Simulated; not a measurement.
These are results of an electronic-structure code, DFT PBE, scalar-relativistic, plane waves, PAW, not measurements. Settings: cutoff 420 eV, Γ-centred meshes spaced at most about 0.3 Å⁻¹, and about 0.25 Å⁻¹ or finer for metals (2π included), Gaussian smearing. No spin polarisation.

These are static total energies at zero pressure.

**Question.** Which of these relaxed structures of SiF is the lowest in energy?
1.

Space group Fm-3m (No. 225). a = 5.035 Å, b = 5.035 Å, c = 5.035 Å, α = 90.00°, β = 90.00°, γ = 90.00°
```csv
atom,site,symmetry,x,y,z
Si,4a,m-3m,0.0000,0.0000,0.0000
F,4b,m-3m,0.5000,0.0000,0.0000
```

2.

Space group P6_3/mmc (No. 194). a = 4.028 Å, b = 4.028 Å, c = 8.056 Å, α = 90.00°, β = 90.00°, γ = 120.00°
```csv
atom,site,symmetry,x,y,z
Si,4f,3m.,0.6667,0.3333,0.0954
F,2a,-3m.,0.0000,0.0000,0.0000
F,2c,-6m2,0.3333,0.6667,0.2500
```

3.

Space group R-3m:H (No. 166). a = 2.677 Å, b = 2.677 Å, c = 11.695 Å, α = 90.00°, β = 90.00°, γ = 120.00°
```
atom  site  symmetry       x       y       z
  Si    3b       -3m  0.3333  0.6667  0.1667
   F    3a       -3m  0.0000  0.0000  0.0000
```

**Answer.** 3. The next of these, cell 2, lies 176 meV/atom higher. Forms: cell 3 R-3m; cell 2 P6_3/mmc; cell 1 rock salt type, Fm-3m. Counting F atoms around Si (those within 1.25 times the shortest such distance or 1.15 times the sum of covalent radii; the shortest distance is added where it exceeds 1.18 times the sum of covalent radii): cell 3 has Si 6 from 2.5 Å; cell 2 has Si 7 from 2.4 Å; cell 1 has Si 6 from 2.5 Å. Cell 2 holds Si–Si pairs (shortest 2.49 Å) (bonds between like non-metal atoms; other contacts aren't counted). All come from invented guesses. The lowest form computed isn't among them: it has space group Pmma (No. 51), 17.2 Å³/atom and lies 0.45 eV/atom below the best shown.

In R-3m, Fm-3m an odd number of electrons in the primitive cell allows no gap without spin; a larger cell or a magnetic state could open one. Cells relaxed within their symmetry can be saddle points. Some candidate types were left out of the draw beforehand, so a known form may be missing.
